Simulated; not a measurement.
Theory: DFT PBE, scalar-relativistic, plane waves, PAW. All cells share a 420 eV cutoff and Γ-centred k meshes spaced at most about 0.3 Å⁻¹ (about 0.25 or finer for metals, 2π included). No spin polarisation.

Temperature and zero-point effects are left out.

Two forms of Al₃Si₂B were relaxed alike.

1. Space group R-3m (No. 166), trigonal, a = 5.885 Å, c = 9.084 Å. Around Al lie 2 B at 2.28 Å, 2 Si at 2.56 Å, 4 Al at 2.94 Å and 4 Si at 3.14 Å; around Si lie 1 Si at 2.22 Å and 3 Al at 2.56 Å; B has 6 Al at 2.28 Å.

2. Space group P-3m1 (No. 164), trigonal, a = 4.382 Å, c = 5.226 Å. Al on a site of symmetry 3m is surrounded by 3 B at 2.57 Å, 2 Si at 2.58–2.65 Å, 3 Al at 2.70 Å, 3 Si at 3.05 Å and 3 Al at 3.31 Å; Al on a site of symmetry -3m is surrounded by 6 Si at 2.57 Å, 2 B at 2.61 Å and 6 Al at 3.31 Å; around Si lie 5 Al at 2.57–2.65 Å, 3 Si at 2.68 Å, 3 Al at 3.05 Å and 3 B at 3.34 Å; around B lie 8 Al at 2.57–2.61 Å and 6 Si at 3.34 Å.

**Question.** Which would you expect to be lower, and how large is the difference?

**Answer.** Cell 1 is lower, by 100 meV/atom. Cell 1 has space group R-3m (No. 166), 15.1 Å³/atom and no gap on its mesh; cell 2 has space group P-3m1 (No. 164), 14.5 Å³/atom and no gap. Counting B or Si atoms around Al (for each partner element, those within 1.25 times its shortest distance or 1.15 times the sum of covalent radii, where it is the nearest in units of that sum or under 1.3; a plus sign parts groups by distance over the sum of covalent radii; a slash parts the counts of unlike sites), cell 1 has Al 4+4 and cell 2 has Al 6+2/8. Cell 1 holds Si–Si pairs (shortest 2.22 Å); in cell 2 the shortest Si–Si distance is 2.68 Å, near bonding range too. The lower one is the more open, so pressure narrows the difference. Even the lower one lies +0.41 eV/atom against the reference forms of the elements (uncorrected), so neither is stable at this level. Both come from invented guesses.

Cells relaxed within their symmetry can be saddle points.
